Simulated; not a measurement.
# antiNiAs-structured GdS

The computed numbers are results of PBE+U (U_eff = 6 eV on Gd 4f), scalar-relativistic (collinear spin) in a plane-wave PAW code at 420 eV, Γ-centred 8×8×4 mesh, 0.05 eV Gaussian smearing. The datasets are the program's generated set soft_2.

```
CELL_PARAMETERS angstrom
3.86301 0.00000 0.00000
-1.93151 3.34547 0.00000
0.00000 0.00000 6.91321
ATOMIC_POSITIONS crystal
Gd 0.33333 0.66667 0.25000
Gd 0.66667 0.33333 0.75000
S 0.00000 0.00000 0.00000
S 0.00000 0.00000 0.50000
```

This is a trial structure: such lanthanide and actinide compounds mostly take the rock-salt structure.

Magnetic state: antiferromagnetic, site spin moments Gd -7.18, 7.18 μB.

At this volume the pressure is -0.09 GPa.

Path: Γ–M–K–Γ–A–L–H–A | L–M | H–K, with Γ = (0.000, 0.000, 0.000), M = (0.500, 0.000, 0.000), K = (0.333, 0.333, 0.000), A = (0.000, 0.000, 0.500), L = (0.500, 0.000, 0.500), H = (0.333, 0.333, 0.500) in reciprocal vectors of the calculation's cell.

Q: Is it a metal or an insulator, and if it has a gap, where are the band edges on this path?

A: A metal: bands cross the Fermi level.

Bands as a text map, energy in eV from the Fermi level (dashes), each leg drawn with the same width, + spin up, o spin down, # both:
```
  2.86 | ###   ##############      ## #  ########### # # ### ##############
  2.57 |################################### ##############  ###############
  2.29 |###################################################################
  2.00 | # #####  ###   ##  #     #  ## ##     ##  ## # #      ####   #### 
  1.71 |#  ## #####  ### ### ########  ##       ##########       #####    #
  1.43 |  # #######     # ##      ######              ## #        #        
  1.14 | ###       #        #   #######           #   ####      ## ##      
  0.86 |##  #       ## ##  ########   #         ## #   ##      #     ###   
  0.57 |# #           #  #   ####  ##          #         #   ##         ###
  0.29 |## #              # ####  #  # ##   ###     ### #  ##              
  0.00 |-##----------------##----#----#--###-----##-------#--------####----
 -0.29 |             ##         #               #  #   #               ####
 -0.57 |            #  #       #       #      ##    ###                    
 -0.86 |###                ####         ######            ##               
 -1.14 |   #       #    ###                                 ##             
 -1.43 |    #     #                                           ##           
 -1.71 |     #####                                              ###        
 -2.00 |                                                                   
 -2.29 |                                                                   
 -2.57 |                                                                   
 -2.86 |##                  ###                                            
 -3.14 |  ####            ##   #                                           
 -3.43 |      #####     ##                                      ###        
 -3.71 |##   ####  #####    #####                              ####      ##
 -4.00 |  ###    #       ###     #######               ###  ###        ##  
 -4.29 |## #      #     #   ######## ##########     ##### ## #       ##    
 -4.57 |   ###     #      # #     #   ##      ######   #    ###    ####    
 -4.86 |  # # ##### #  # # #       #   ################   ##   #####  ###  
        Γ      M      K      Γ      A      L      H      AL       MH      K
```

For elements this heavy, spin–orbit coupling would shift levels and gaps; it isn't included here. The run wasn't fully tested for a lower electronic state. Site moments are of spin, integrated over atomic spheres.

The run behind this (4 atoms in its input, 2 SCF iterations) took 69 s on 2 threads of Arm Neoverse V2, with a peak memory of 1 GiB. Command: `dft run input.yaml --threads 2 --pin off --max-ram 2662MiB --backend cpu --events-out ev --progress --plain --runs-dir out`. The host was shared, and the program was a development build.
